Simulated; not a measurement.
# LaF₃ (Na3As-type structure)

**The experiment.** The Crystallography Open Database holds a cell as deposited of hexagonal LaF3 (space group P6_3/mmc), temperature not stated (1952): a, c = 4.148, 7.354 Å, 13.70 Å³/atom.

Method: r²SCAN, scalar-relativistic; no spin polarisation; PAW, 500 eV, 6×6×4 k-mesh, Gaussian smearing of 0.05 eV; PAW files: the program's generated set soft_2.

```yaml
crystal:
  lattice:
    - [4.15906, 0.00000, 0.00000]
    - [-2.07953, 3.60185, 0.00000]
    - [0.00000, 0.00000, 7.34099]
  atoms:
    - { symbol: La, position: [0.33333, 0.66667, 0.25000] }
    - { symbol: La, position: [0.66667, 0.33333, 0.75000] }
    - { symbol: F, position: [0.00000, 0.00000, 0.25000] }
    - { symbol: F, position: [0.00000, 0.00000, 0.75000] }
    - { symbol: F, position: [0.33333, 0.66667, 0.91997] }
    - { symbol: F, position: [0.66667, 0.33333, 0.41997] }
    - { symbol: F, position: [0.66667, 0.33333, 0.08003] }
    - { symbol: F, position: [0.33333, 0.66667, 0.58003] }
```

The start was a prototype's sites filled with these elements; the Crystallography Open Database holds the compound in this structure.

The cell above was scaled in volume, and shape and atoms were relaxed at each volume within its symmetry. Energies are counted from the cell above.

The cell is relaxed to zero pressure at this level.

```csv
V (Å³/atom),ΔE (meV/atom),P (GPa),gap on the mesh (eV)
13.20,9.0,5.5,6.97
13.47,2.2,2.6,6.86
13.75,0.0,0.0,6.76
14.02,2.0,-2.3,6.66
14.30,7.8,-4.4,6.55
14.71,22.5,-7.0,6.40
```

What do the points give for the equilibrium volume, the bulk modulus and its pressure derivative (third-order Birch–Murnaghan)?

V0 = 13.75 Å³/atom, B0 = 122 GPa, B0′ = 4.7.

B0·V0 = 121.6 GPa × 13.75 Å³ = 10.44 eV/atom sets the scale: near the minimum ΔE ≈ ½ B0 V0 x², with x = V/V0 − 1, and a pressure of 1.2 GPa squeezes the volume by about 1 %. At the ends of the curve: x = −4.0 % predicts 8.3 meV/atom and the run gives 9.0; x = +7.0 % predicts 25.6 meV/atom and the run gives 22.5. Compression costs more and expansion less than the parabola says, since the crystal stiffens as it shrinks; B0′ measures that.

**Comparison.** The computed cell (4.159, 7.341 Å, 13.75 Å³/atom) differs from the database's by +0.4 % in volume, about +0.1 % in length. Agreement this close is partly luck: the calculation is for a static lattice, the crystal has zero-point motion and thermal expansion, roughly 0.7 to 1.9 % in volume at 300 K (room temperature assumed) by Grüneisen's rule, γ·3k_BT/(B0·V0) with γ of 1 to 2.5.

Semilocal functionals underestimate band gaps, commonly by a third or more. No spin–orbit coupling, a notable omission for heavy elements.

Wall time of the runs with 8 atoms in the input, where recorded: r2SCAN fixed-volume relaxation (5 runs), 9.2 to 13 s each; r2SCAN single point, 19 s. They ran on 4 threads of Intel Xeon 6975P-C (Granite Rapids). Launch command: `dft run input.yaml --threads 4 --pin off --max-ram 8192MiB --backend cpu --events-out ev --progress --plain --runs-dir out`. This isn't a like-for-like benchmark. The hosts were shared, and the program was a development build.
